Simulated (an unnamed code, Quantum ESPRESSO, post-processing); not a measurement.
# Gate doping of H-SiC-H chair, 1 layer, part 5 of 7

How rigid are the bands of H-SiC-H chair, 1 layer under field-effect doping?

Quantum ESPRESSO 7.5; plane-wave DFT, PBE, GBRV ultrasoft pseudopotentials; geometry by the unnamed code with PAW datasets.

So far. Step 7 (SCF with pw.x: charge -0.0165 e against a gate): The run needed 12 iterations to bring the estimated error under 1e-07 Ry. Step 8 (Density by pp.x): The density integrates to 10.017 electrons, as the 10.02 of the input ask.

**10. Induced charge**

The planar mean oscillates, so the rows of the table below give means over windows of 1 Å about each position, cut where the curve ends. Its maxima inside the range that stand out by 2 % of the span (Å: e/Å³): 10.1: 8.8e-4, 12.0: 1.9e-4, 13.4: 5.7e-5, 15.3: 2.3e-5. Its minima: 11.4: 2.0e-5, 12.6: -1.0e-4, 14.2: -3.3e-5.

The planar mean by z; means over each step:

z (Å), planar mean (e/Å³) and a bar from the least value:
```
        6    0.00000 #
        7    0.00000 #
        8    0.00013 #####
        9    0.00054 ####################
       10    0.00084 ##############################
       11    0.00035 #############
       12    0.00008 ###
       13   -0.00002 
       14   -0.00001 
       15    0.00001 #
       16    0.00002 #
       17    0.00001 #
       18    0.00000 #
       19    0.00000 #
       20    0.00000 #
```

Running integral, electrons below z against z:

z (Å), running integral, electrons below z (e/Å²) and a bar from the least value:
```
      7.0    0.00000 
      7.5    0.00000 
      8.0    0.00003 #
      8.5    0.00015 ##
      9.0    0.00038 ######
      9.5    0.00072 ###########
     10.0    0.00114 #################
     10.5    0.00156 ########################
     11.0    0.00182 ############################
     11.5    0.00186 #############################
     12.0    0.00192 ##############################
     12.5    0.00193 ##############################
     13.0    0.00190 #############################
     13.5    0.00193 ##############################
     14.0    0.00193 ##############################
     14.5    0.00192 #############################
     15.0    0.00192 #############################
     15.5    0.00193 ##############################
     16.0    0.00194 ##############################
     16.5    0.00195 ##############################
     17.0    0.00195 ##############################
     17.5    0.00195 ##############################
     18.0    0.00195 ##############################
     18.5    0.00195 ##############################
     19.0    0.00195 ##############################
     19.5    0.00195 ##############################
     20.0    0.00195 ##############################
     20.5    0.00195 ##############################
     21.0    0.00195 ##############################
     21.5    0.00195 ##############################
     22.0    0.00195 ##############################
     22.5    0.00195 ##############################
     23.0    0.00195 ##############################
     23.5    0.00195 ##############################
     24.0    0.00195 ##############################
     24.5    0.00195 ##############################
```

**11. SCF with pw.x: charge -0.0495 e against a gate**

Contents of g2.in:

```
&control
  prefix = 'g2'
  outdir = './out'
  pseudo_dir = './pseudo'
  calculation = 'scf'
  tprnfor = .true.
  tefield = .true.
  dipfield = .true.
  gate = .true.
/
&system
  ibrav = 0
  nat = 4
  ntyp = 3
  ecutwfc = 40
  ecutrho = 200
  occupations = 'smearing'
  smearing = 'fd'
  degauss = 0.004
  edir = 3
  emaxpos = 0.218953
  eopreg = 0.01
  eamp = 0.0
  zgate = 0.230953
  block = .true.
  block_1 = 0.151314
  block_2 = 0.310592
  block_height = 2.0
  tot_charge = -0.0495
  nbnd = 11
/
&electrons
  conv_thr = 1e-07
  mixing_beta = 0.4
  electron_maxstep = 120
  mixing_mode = 'local-TF'
  startingpot = 'file'
/
ATOMIC_SPECIES
  H   1.0080  h_pbe_v1.4.uspp.F.UPF
  C   12.0110  c_pbe_v1.2.uspp.F.UPF
  Si  28.0850  si_pbe_v1.uspp.F.UPF
CELL_PARAMETERS angstrom
  3.12292900014648 0.00000000000000 0.00000000000000
  -1.56146450007324 2.70453584834199 -0.00000000000000
  0.00000000000000 -0.00000000000000 25.11333333330000
ATOMIC_POSITIONS crystal
  H   0.666666666667 0.333333333333 0.437109687646
  C   0.666666666667 0.333333333333 0.481190903832
  Si  0.333333333333 0.666666666667 0.504088042999
  H   0.333333333333 0.666666666667 0.563674545823
K_POINTS automatic
  12 12 1 0 0 0
```

Run with:

```sh
cp -r out/g1.save out/g2.save
OMP_NUM_THREADS=1 mpirun -n 2 pw.x -nk 2 -in g2.in > g2.out
```

What it wrote:

```text
[banner, memory and clock lines left out]
Program PWSCF v.7.5 starts
[...]
Message from routine setup:
[...]
number of electrons       =        10.05
     number of Kohn-Sham states=           11
     kinetic-energy cutoff     =      40.0000  Ry
     charge density cutoff     =     200.0000  Ry
[...]
number of k points=    19  Fermi-Dirac smearing, width (Ry)=  0.0040
[...]
Dense  grid:    68187 G-vectors     FFT dimensions: (  27,  27, 216)
[...]
The initial density is read from file :
[...]
negative rho (up, down):  7.262E-04 0.000E+00
[...]
Starting wfcs are   10 randomized atomic wfcs +    1 random wfcs
[...]
negative rho (up, down):  2.074E-03 0.000E+00
[...]
estimated scf accuracy    <       0.01748207 Ry
[...]
negative rho (up, down):  8.010E-03 0.000E+00
[...]
estimated scf accuracy    <       0.01089361 Ry
[...]
negative rho (up, down):  8.940E-03 0.000E+00
[...]
estimated scf accuracy    <       0.00106264 Ry
[...]
negative rho (up, down):  7.705E-03 0.000E+00
[...]
estimated scf accuracy    <       0.00041276 Ry
[...]
negative rho (up, down):  6.724E-03 0.000E+00
[...]
estimated scf accuracy    <       0.00031677 Ry
[...]
negative rho (up, down):  5.976E-03 0.000E+00
[...]
estimated scf accuracy    <       0.00025834 Ry
[...]
negative rho (up, down):  3.542E-03 0.000E+00
[...]
estimated scf accuracy    <       0.00025855 Ry
[...]
negative rho (up, down):  2.519E-03 0.000E+00
[...]
estimated scf accuracy    <       0.00013159 Ry
[...]
negative rho (up, down):  2.037E-03 0.000E+00
[...]
estimated scf accuracy    <       0.00003199 Ry
[...]
negative rho (up, down):  9.445E-04 0.000E+00
[...]
estimated scf accuracy    <       0.00001315 Ry
[...]
negative rho (up, down):  8.035E-04 0.000E+00
[...]
estimated scf accuracy    <       0.00000581 Ry
[...]
negative rho (up, down):  7.171E-04 0.000E+00
[...]
Total length         46.9827 bohr
[...]
estimated scf accuracy    <       0.00000045 Ry
[...]
negative rho (up, down):  7.007E-04 0.000E+00
[...]
Computed dipole along edir(3) :
[...]
Dipole               -0.5004 Ry au,         -1.2718 Debye
        Dipole field         -0.0044 Ry au,
        Potential amp.        0.4128 Ry
        Total length         46.9827 bohr
[...]
the Fermi energy is    -0.3985 ev
!    total energy              =     -25.07932439 Ry
     estimated scf accuracy    <       0.00000008 Ry
     smearing contrib. (-TS)   =      -0.00027080 Ry
     internal energy E=F+TS    =     -25.07905359 Ry
[...]
one-electron contribution =    -252.17303734 Ry
     hartree contribution      =     128.15661842 Ry
     xc contribution           =      -9.44937039 Ry
     ewald contribution        =     110.26569702 Ry
     electric field correction =       0.00219806 Ry
     gate field correction     =      -1.88115936 Ry
     convergence has been achieved in  13 iterations
     negative rho (up, down):  7.007E-04 0.000E+00
[...]
Total force =     0.009468     Total SCF correction =     0.000101
[...]
```

This step gave:

* Fermi energy: -0.3985 eV

**12. Valence density**

Contents of g2.rho.in:

```
&inputpp
  prefix = 'g2'
  outdir = './out'
  filplot = 'g2.rho.dat'
  plot_num = 0
/
```

Run with:

```sh
OMP_NUM_THREADS=1 mpirun -n 2 pp.x -in g2.rho.in > g2.rho.out
```

Read from the output:

```
electrons by integration : 10.05 e
```

**13. Electrostatic potential**

plot_num = 11 writes the bare and Hartree potential. It leaves out exchange and correlation, which fade slowly, so it flattens close to the surface.

Contents of g2.pot.in:

```
&inputpp
  prefix = 'g2'
  outdir = './out'
  filplot = 'g2.pot.dat'
  plot_num = 11
/
```

Run with:

```sh
OMP_NUM_THREADS=1 mpirun -n 2 pp.x -in g2.pot.in > g2.pot.out
```

**14. Bands along a path: charge -0.0495 e against a gate**

Contents of g2.bands.in:

```
&control
  prefix = 'g2.bands'
  outdir = './out'
  pseudo_dir = './pseudo'
  calculation = 'bands'
  tefield = .true.
  dipfield = .true.
  gate = .true.
/
&system
  ibrav = 0
  nat = 4
  ntyp = 3
  ecutwfc = 40
  ecutrho = 200
  occupations = 'smearing'
  smearing = 'fd'
  degauss = 0.004
  edir = 3
  emaxpos = 0.218953
  eopreg = 0.01
  eamp = 0.0
  zgate = 0.230953
  block = .true.
  block_1 = 0.151314
  block_2 = 0.310592
  block_height = 2.0
  tot_charge = -0.0495
  nbnd = 11
/
&electrons
  conv_thr = 1e-07
  mixing_beta = 0.4
  electron_maxstep = 120
  mixing_mode = 'local-TF'
/
ATOMIC_SPECIES
  H   1.0080  h_pbe_v1.4.uspp.F.UPF
  C   12.0110  c_pbe_v1.2.uspp.F.UPF
  Si  28.0850  si_pbe_v1.uspp.F.UPF
CELL_PARAMETERS angstrom
  3.12292900014648 0.00000000000000 0.00000000000000
  -1.56146450007324 2.70453584834199 -0.00000000000000
  0.00000000000000 -0.00000000000000 25.11333333330000
ATOMIC_POSITIONS crystal
  H   0.666666666667 0.333333333333 0.437109687646
  C   0.666666666667 0.333333333333 0.481190903832
  Si  0.333333333333 0.666666666667 0.504088042999
  H   0.333333333333 0.666666666667 0.563674545823
K_POINTS crystal_b
4
  0.0000000000 0.0000000000 0.0000000000 14
  0.5000000000 0.0000000000 0.0000000000 14
  0.3333333333 0.3333333333 0.0000000000 14
  0.0000000000 0.0000000000 0.0000000000 1
```

Run with:

```sh
cp -r out/g2.save out/g2.bands.save
cp out/g2.xml out/g2.bands.xml
OMP_NUM_THREADS=1 mpirun -n 2 pw.x -nk 2 -in g2.bands.in > g2.bands.out
```

What it wrote:

```text
[banner, memory and clock lines left out]
Program PWSCF v.7.5 starts
[citation notice left out]

[...]
Message from routine setup:
[...]
bravais-lattice index     =            0
     lattice parameter (alat)  =       5.9015  a.u.
     unit-cell volume          =    1431.3829 (a.u.)^3
     number of atoms/cell      =            4
     number of atomic types    =            3
     number of electrons       =        10.05
     number of Kohn-Sham states=           11
     kinetic-energy cutoff     =      40.0000  Ry
     charge density cutoff     =     200.0000  Ry
     Exchange-correlation= SLA  PW   PBE  PBE
                           (   1   4   3   4   0   0   0)

[...]
PseudoPot. # 1 for H  read from file:
     ./pseudo/h_pbe_v1.4.uspp.F.UPF
     Pseudo is Ultrasoft, Zval =  1.0
     Generated by new atomic code, or converted to UPF format
     Using radial grid of  615 points,  2 beta functions with:
                l(1) =   0
                l(2) =   0
     Q(r) pseudized with  8 coefficients,  rinner =    0.700

     PseudoPot. # 2 for C  read from file:
     ./pseudo/c_pbe_v1.2.uspp.F.UPF
     Pseudo is Ultrasoft + core correction, Zval =  4.0
     Generated by new atomic code, or converted to UPF format
     Using radial grid of  721 points,  4 beta functions with:
                l(1) =   0
                l(2) =   0
                l(3) =   1
                l(4) =   1
     Q(r) pseudized with  8 coefficients,  rinner =    1.100   1.100   1.100

     PseudoPot. # 3 for Si read from file:
     ./pseudo/si_pbe_v1.uspp.F.UPF
     Pseudo is Ultrasoft + core correction, Zval =  4.0
     Generated by new atomic code, or converted to UPF format
     Using radial grid of  899 points,  6 beta functions with:
                l(1) =   0
                l(2) =   0
                l(3) =   1
                l(4) =   1
                l(5) =   2
                l(6) =   2
     Q(r) pseudized with  8 coefficients,  rinner =    0.900   0.900   0.900
                                                       0.900   0.900

     atomic species   valence    mass     pseudopotential
     H                 1.00     1.00800     H ( 1.00)
     C                 4.00    12.01100     C ( 1.00)
     Si                4.00    28.08500     Si( 1.00)

      6 Sym. Ops. (no inversion) found

                                    s                        frac. trans.

      isym =  1     identity

 cryst.   s( 1) = (     1          0          0      )
                  (     0          1          0      )
                  (     0          0          1      )

 cart.    s( 1) = (  1.0000000  0.0000000  0.0000000 )
                  (  0.0000000  1.0000000  0.0000000 )
                  (  0.0000000  0.0000000  1.0000000 )

      isym =  2     120 deg rotation - cryst. axis [0,0,1]

 cryst.   s( 2) = (     0          1          0      )
                  (    -1         -1          0      )
                  (     0          0          1      )

 cart.    s( 2) = ( -0.5000000 -0.8660254  0.0000000 )
                  (  0.8660254 -0.5000000  0.0000000 )
                  (  0.0000000  0.0000000  1.0000000 )

      isym =  3     120 deg rotation - cryst. axis [0,0,-1]

 cryst.   s( 3) = (    -1         -1          0      )
                  (     1          0          0      )
                  (     0          0          1      )

 cart.    s( 3) = ( -0.5000000  0.8660254  0.0000000 )
                  ( -0.8660254 -0.5000000  0.0000000 )
                  (  0.0000000  0.0000000  1.0000000 )

      isym =  4     inv. 180 deg rotation - cart. axis [1,0,0]

 cryst.   s( 4) = (    -1          0          0      )
                  (     1          1          0      )
                  (     0          0          1      )

 cart.    s( 4) = ( -1.0000000  0.0000000  0.0000000 )
                  (  0.0000000  1.0000000  0.0000000 )
                  (  0.0000000  0.0000000  1.0000000 )

      isym =  5     inv. 180 deg rotation - cryst. axis [0,1,0]

 cryst.   s( 5) = (     1          1          0      )
                  (     0         -1          0      )
                  (     0          0          1      )

 cart.    s( 5) = (  0.5000000  0.8660254  0.0000000 )
                  (  0.8660254 -0.5000000  0.0000000 )
                  (  0.0000000  0.0000000  1.0000000 )

      isym =  6     inv. 180 deg rotation - cryst. axis [1,1,0]

 cryst.   s( 6) = (     0         -1          0      )
                  (    -1          0          0      )
                  (     0          0          1      )

 cart.    s( 6) = (  0.5000000 -0.8660254  0.0000000 )
                  ( -0.8660254 -0.5000000  0.0000000 )
                  (  0.0000000  0.0000000  1.0000000 )

[...]
number of k points=    43  Fermi-Dirac smearing, width (Ry)=  0.0040
[...]
Dense  grid:    68187 G-vectors     FFT dimensions: (  27,  27, 216)

     Smooth grid:    48893 G-vectors     FFT dimensions: (  24,  24, 192)

     Adding charged plate to compensate the charge of the system - add_gatefield
     see PRB 89, 245406 (2014), works only for 2D systems perpendicular to z
                                i.e. 3rd lattice vector is (0,0,c)

        prefactor of the potential in [Ha a.u.]:    -0.010312
               position of the gate within cell:     0.23095
         ion-gate + gate-gate contribution to the total energy:    -1.881159
                         gate-gate contribution:     0.004037

        Adding potential to prevent charge spilling into region of the gate
        Potential is linearly increased and decreased within the first/last eopreg of block_size
        block_size =  0.15928 in units of unit cell length
        block_height =  2.00000 in Ry

     The potential is recalculated from file :
     ./out/g2.bands.save/charge-density

     negative rho (up, down):  7.007E-04 0.000E+00

     Adding external electric field

     Computed dipole along edir(3) :
        Elec. dipole         -0.9631 Ry au,         -2.4478 Debye
        Ion. dipole          -0.9674 Ry au,         -2.4590 Debye
        Dipole               -0.5004 Ry au,         -1.2718 Debye
        Dipole field         -0.0044 Ry au,

        Potential amp.        0.4128 Ry
        Total length         46.9827 bohr

     Starting wfcs are   10 randomized atomic wfcs +    1 random wfcs

     Band Structure Calculation
     Davidson diagonalization with overlap

     Computing kpt #:     1  of    22 on this pool

     Computing kpt #:     2  of    22 on this pool

     Computing kpt #:     3  of    22 on this pool

     Computing kpt #:     4  of    22 on this pool

     Computing kpt #:     5  of    22 on this pool

     Computing kpt #:     6  of    22 on this pool

     Computing kpt #:     7  of    22 on this pool

     Computing kpt #:     8  of    22 on this pool

     Computing kpt #:     9  of    22 on this pool

     Computing kpt #:    10  of    22 on this pool

     Computing kpt #:    11  of    22 on this pool

     Computing kpt #:    12  of    22 on this pool

     Computing kpt #:    13  of    22 on this pool

     Computing kpt #:    14  of    22 on this pool

     Computing kpt #:    15  of    22 on this pool

     Computing kpt #:    16  of    22 on this pool

     Computing kpt #:    17  of    22 on this pool

     Computing kpt #:    18  of    22 on this pool

     Computing kpt #:    19  of    22 on this pool

     Computing kpt #:    20  of    22 on this pool

     Computing kpt #:    21  of    22 on this pool

     Computing kpt #:    22  of    22 on this pool

     ethr =  9.95E-10,  avg # of iterations = 61.8

     End of band structure calculation

          k = 0.0000 0.0000 0.0000 (  6041 PWs)   bands (ev):

   -17.2722 -10.9144  -6.2629  -3.9108  -3.9108  -0.5072   1.6559   1.8310
     2.2066   2.8745   3.8234

          k = 0.0357 0.0206 0.0000 (  6029 PWs)   bands (ev):

   -17.2527 -10.9000  -6.2565  -4.0215  -3.9386  -0.4842   1.6771   1.9127
     2.2320   2.8991   3.8473

[...]
```

Read from the output:

```
valence top, on the run's zero       : -3.911 eV
conduction bottom, on the run's zero : -0.5072 eV
gap by band count                    : 3.404 eV
```

Band numbers count within the set of bands kept for display. The electronic bands at the labelled points (eV, zero at the Fermi level; # counts the bands kept):

| point | #1 | #2 | #3 | #4 | #5 | #6 | #7 |
| --- | --- | --- | --- | --- | --- | --- | --- |
| Γ | -5.86 | -3.51 | -3.51 | -0.11 | 2.05 | 2.23 | 2.61 |
| halfway | -6.76 | -5.57 | -4.43 | 0.84 | 1.93 | 2.96 | 3.83 |
| M | -7.95 | -5.73 | -5.11 | 0.57 | 2.59 | 3.30 | 4.52 |
| halfway | -7.82 | -6.58 | -5.60 | 1.44 | 3.55 | 3.85 | 4.17 |
| K | -7.98 | -7.41 | -5.63 | 1.78 | 3.65 | 3.70 | 5.67 |
| halfway | -6.96 | -5.76 | -5.13 | 1.21 | 2.72 | 3.07 | 4.20 |
| Γ | -5.86 | -3.51 | -3.51 | -0.11 | 2.05 | 2.23 | 2.61 |

The electronic bands as a text plot (rows in eV, shown from -8.0 to 3.9 only):

```
    3.7 |    *******             ***********   ****   *******
    3.2 |**** ***  ***************        ****     ********  ****
    2.7 |**********       ******              *    **************
    2.2 |***********   ***                    *****        ******
    1.7 |           ***            ***********   ***
    1.2 |           ***         ***                 **
    0.7 |        ***   *********                      ***
    0.2 |  ******                                        *****
   -0.3 |**                                                   ***
   -0.8 |
   -1.3 |
   -1.8 |
   -2.3 |
   -2.8 |
   -3.3 |*                                                      *
   -3.8 | ******                                           *****
   -4.3 |    *  ****                                    ***  *
   -4.8 |     **    ******                            **   **
   -5.3 |       *         *******              *******   **
   -5.8 |**************************************     *************
   -6.3 |        **              **              ***  **
   -6.8 |          *               **          **   **
   -7.3 |           *                **********    *
   -7.8 |            ***  *************************
         Γ                   M           K                      Γ
```

An edge by band count lies at the Fermi level or within reach of the smearing, so that band is partly filled.

Along this path the valence top lies at Γ and the conduction bottom at Γ.

**15. Induced charge**

Planar mean against z:

z (Å), planar mean (e/Å³) and a bar from the least value:
```
      6.5    0.00000 ##
      7.0    0.00000 ##
      7.5    0.00008 ###
      8.0    0.00059 ########
      8.5    0.00150 ##################
      9.0    0.00233 ##########################
      9.5    0.00269 ##############################
     10.0    0.00253 ############################
     10.5    0.00171 ####################
     11.0    0.00026 #####
     11.5   -0.00004 ##
     12.0    0.00019 ####
     12.5   -0.00020 
     13.0   -0.00001 ##
     13.5    0.00001 ##
     14.0   -0.00006 ##
     14.5    0.00000 ##
     15.0    0.00004 ###
     15.5    0.00004 ###
     16.0    0.00003 ##
     16.5    0.00001 ##
     17.0    0.00001 ##
     17.5    0.00000 ##
     18.0    0.00000 ##
     18.5    0.00000 ##
     19.0    0.00000 ##
     19.5    0.00000 ##
```

The running integral, electrons below z by z:

| z (Å) | running integral, electrons below z (e/Å²) |
| --- | --- |
| 6 | -1.3e-8 |
| 7 | 1.1e-6 |
| 8 | 1.9e-4 |
| 9 | 0.00178 |
| 10 | 0.00439 |
| 11 | 0.00584 |
| 12 | 0.00591 |
| 13 | 0.00581 |
| 14 | 0.00580 |
| 15 | 0.00580 |
| 16 | 0.00584 |
| 17 | 0.00586 |
| 18 | 0.00586 |
| 19 | 0.00586 |
| 20 | 0.00586 |
| 21 | 0.00586 |
| 22 | 0.00586 |
| 23 | 0.00586 |
| 24 | 0.00586 |

[end of part 5 of 7]

[Logs are printed without paths, hosts, clocks, repeated set-up lines and the standing remarks that a program may print on its own settings, such as how far it seeks lower states.]

[Hosts, paths, dates, database ids (printed as entryN), source tags and the programs' standing remarks are cut or masked in the printed files.]

[Maps of the electrostatic potential energy from the unnamed code leave out the sawtooth potential of an applied field or a dipole correction, so their vacuum need not be flat; planar profiles and work functions include it.]
